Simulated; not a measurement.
# Forms of Ti2W3: one energy to predict

Method: DFT PBE, scalar-relativistic, plane waves, PAW. All cells share a 420 eV cutoff and Γ-centred k meshes spaced at most about 0.3 Å⁻¹ (about 0.25 or finer for metals, 2π included). No spin polarisation.

All energies are static (0 K, no zero-point motion). Rows are sorted by volume; energies count from the lowest form computed. Coordination counts all near atoms (those within 1.25 times the shortest distance at each site; a plus sign parts nearer from farther groups). The table shows 5 of 6 forms computed.

| row | form | source | atoms | coordination | V (Å³/atom) | gap on mesh (eV) | ΔE (meV/atom) |
| --- | --- | --- | --- | --- | --- | --- | --- |
| 1 | I4/mmm | invented | 5 | Ti 8+6, W 8+6 | 16.1 | 0 | 72 |
| 2 | R-3m | invented | 5 | Ti 8+6, W 8+6 | 16.1 | 0 | 0 |
| 3 | Fmmm | invented | 5 | Ti 8+6, W 8+6 | 16.2 | 0 | 38 |
| 4 | I4/mmm | invented | 5 | Ti 14, W 8+6 | 16.3 | 0 | 59 |
| 5 | Fmmm | invented | 5 | Ti 14, W 8+6 | 16.5 | 0 | ? |

The cell of row 5:

Space group Fmmm (No. 69). a = 3.173 Å, b = 4.549 Å, c = 22.800 Å, α = 90.00°, β = 90.00°, γ = 90.00°
```tsv
atom	site	symmetry	x	y	z
Ti	8i	mm2	0.0000	0.0000	0.1955
W	4a	mmm	0.0000	0.0000	0.0000
W	8i	mm2	0.5000	0.0000	0.0977
```

Q: Estimate the missing energy, and say where the row ranks.

A: 67 meV/atom, which puts it above row 4 and below row 1. Counting all near atoms, row 5 has Ti 14, W 8+6 and the lowest form (row 2) has Ti 8+6, W 8+6. Shaken at random and relaxed again, this cell came back. Checks: unstable against strain.

An observed structure of this formula, if there is one, may be missing.

The k mesh leaves some 4 meV/atom of noise in the energy of each metallic cell. Spin–orbit coupling, which can matter for W, is left out. Cells without such a test can be saddle points. Some candidate types were left out of the draw beforehand, so a known form may be missing.

All five forms look like ordered decorations of a bcc lattice, so the energy spread mainly reflects how Ti and W are arranged. Neither packing nor neighbour count sets the order: rows 1 and 2 share both volume and coordination, yet lie at opposite ends of the scale. In row 5, close-packed bcc (110) layers stack as three of W and two of Ti, leaving Ti mostly among its own kind. This probably costs Ti–W d bonding, which benefits from combining a group 4 metal with the fuller d band of a group 6 metal. The wider spacing between adjacent Ti layers fits the larger size of Ti.

The strain instability means that row 5 is not a true minimum, and a lower-symmetry distortion should reduce its energy. The Ti double layer is a plausible origin, since bcc Ti is itself mechanically unstable at low temperature. Its place between rows 4 and 1 is therefore only tentative. Without energies relative to elemental Ti and W, even row 2 isn't shown to resist phase separation.
